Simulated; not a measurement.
# Charge transition levels of In started on a Ge site in diamond Ge

Supercell of 128 atoms (a = 16.053 Å, b = 16.053 Å, c = 16.053 Å, α = 60.00°, β = 60.00°, γ = 60.00°), the single k point (¼, ¼, ¼) without its symmetry partners, the program with PAW and plane waves, without spin–orbit coupling. Each charge state was relaxed with PBEsol; other functionals are single points on PBEsol atoms; where several starts ran, each row takes the lowest. The valence top and gap of the host come from its small cell on a dense mesh, lined up by the mean potential. Energies hold the monopole and alignment terms (assumed dielectric constant 16.0) and put the Fermi level at the host's valence top.

PBEsol (host gap 0.00 eV):

```tsv
charge	energy less that of q = 0 (eV)	moment (μB)	nearest atoms to the placed atom or the middle of the vacant sites (Å)
0*	0.000	0.0	Ge 2.55, Ge 2.55, Ge 2.55, Ge 2.56
−2*	0.396	0.0	Ge 2.55, Ge 2.55, Ge 2.55, Ge 2.56
```

(1) Where do the PBEsol transition levels lie? A level (q/q′) is [E(q′) − E(q)]/(q − q′).

r²SCAN (host gap 0.35 eV):

```csv
charge,energy less that of q = 0 (eV),moment (μB),nearest atoms to the placed atom or the middle of the vacant sites (Å)
0*,0.000,0.7,"Ge 2.55, Ge 2.55, Ge 2.55, Ge 2.56"
−2*,0.760,0.8,"Ge 2.55, Ge 2.55, Ge 2.55, Ge 2.56"
```

(2) Where do the r²SCAN transition levels lie? A level (q/q′) is [E(q′) − E(q)]/(q − q′).

* the charge sits partly or wholly in a band of the host, so this cell can't place a level with this state, and a match or miss with it says little.

A level within a few tenths of an eV of an edge may be shallow, or near the edge only because that functional's gap is too small. A cell of this size at one k point can't place a shallow carrier.

PBEsol closes or nearly closes the host's gap, so its charge states and levels have no sound basis.

A level outside the gap means that one of its two charge states isn't stable for a Fermi level in the gap, in this cell.

Answers

(1) Among the charges computed, from the valence top: (0/−2) at 0.20 eV (with a starred state), above the gap, across charges that are missing here (it is a level only if those are never the lowest).

(2) Among the charges computed, from the valence top: (0/−2) at 0.38 eV (with a starred state), above the gap, across charges that are missing here (it is a level only if those are never the lowest).

Indium has one valence electron fewer than the germanium it replaces, so the singly negative state, which is missing here, is the one that completes the four bonds and leaves a closed shell. The neutral state then carries a hole in the valence band, and the doubly negative state an extra electron in the conduction band. The nearly identical In–Ge distances in the two states fit this picture, since a delocalised carrier barely changes the local bonding. Both states have an odd electron count, so the vanishing PBEsol moments and the fractional r²SCAN ones suggest carriers spread over partly filled band states rather than a localised spin.

The computed (0/−2) crossing is therefore probably an average of emptying the valence band and filling the conduction band, not the ionisation of a deep defect orbital. It doesn't contradict indium's well-known role as a shallow single acceptor in germanium, nor does it show that indium can bind two electrons. The acceptor level itself, (0/−), remains untested.

Cost: 13 timed runs behind this took 1.3 to 98 s of wall time each (median 14 s), on 2 to 8 threads of Arm Neoverse V2 (where recorded), plus one NVIDIA GB200 or GB300 GPU for 10 of the runs. Among them: PBEsol single point (4 runs), 1.9 to 71 s each on 7 to 8 threads, plus one NVIDIA GB300 GPU for 3 of the runs; r2SCAN single point (7 runs), 1.3 to 98 s each on 2 to 8 threads, plus one NVIDIA GB200 or GB300 GPU for 5 of the runs; PBEsol relaxation (128 atoms), 16 s on one NVIDIA GB200 GPU, with 8 threads. Launch command of the longest: `dft run in.yaml --threads 8 --pin off --max-ram 118750MiB --runs-dir r --events-out ev --progress --plain --backend cuda --devices 0,`. The times give a sense of scale, and aren't a controlled comparison. Some machines were shared with other jobs. The program was a development build.
